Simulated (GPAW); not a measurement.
The system is MnBr2.

```xyz
3
Lattice="0.0000 3.3435 3.3435 3.3435 0.0000 3.3435 3.3435 3.3435 0.0000" Properties=species:S:1:pos:R:3 pbc="T T T"
Mn    0.0000    0.0000    0.0000
Br    1.6717    1.6717    1.6717
Br    5.0152    5.0152    5.0152
```

The cell comes from a database or a generator and needn't be the stable form of this composition.

```yaml
Program: GPAW 26.7.0
Task: relaxation of cell and atoms
Functional: PBE
Potentials_or_basis: GPAW PAW data sets (gpaw-data 1.2.1)
Cutoff: 600 eV
Basis: pw
k_mesh: 5 × 5 × 5
Occupations: fermi-dirac, width 0.05 eV
Spin: collinear spin, ferromagnetic start
Starting_moments: "[4.0, 0.0, 0.0] μB"
```

At the start: pressure 2.1 GPa; volume 24.92 Å³/atom.

**Question.** Where does the relaxation end?

**Answer.** Over 3 steps the energy falls by 7.5 meV/atom and the volume is 26.02 Å³/atom (+4.4 %); space group Fm-3m (No. 225, to 0.05 Å); moment 5.00 μB per cell.

The path:
| step | energy change (eV) | largest force (eV/Å) | pressure (GPa) | volume (Å³) |
| --- | --- | --- | --- | --- |
| 1 | 0.0000 | 0.0000 | 2.15 | 74.75 |
| 2 | -0.0045 | 0.0000 | 1.90 | 75.11 |
| 3 | -0.0225 | 0.0000 | 0.10 | 78.05 |

Final structure:
```
Mn Br
1.0
     0.00000    3.39201    3.39201
     3.39201    0.00000    3.39201
     3.39201    3.39201    0.00000
Mn Br
1 2
Cartesian
  0.0000 0.0000 0.0000
  1.6960 1.6960 1.6960
  5.0880 5.0880 5.0880
```

Caveat: each step starts from the last one's moments, so a moment once lost doesn't come back; the real-space grid changes only in steps as the cell moves.

Cost: the PBE cell relaxation behind this (3 atoms in its input) took 90 s of wall time on one thread of Arm Neoverse V1. The host was shared with other jobs, which can slow a run.
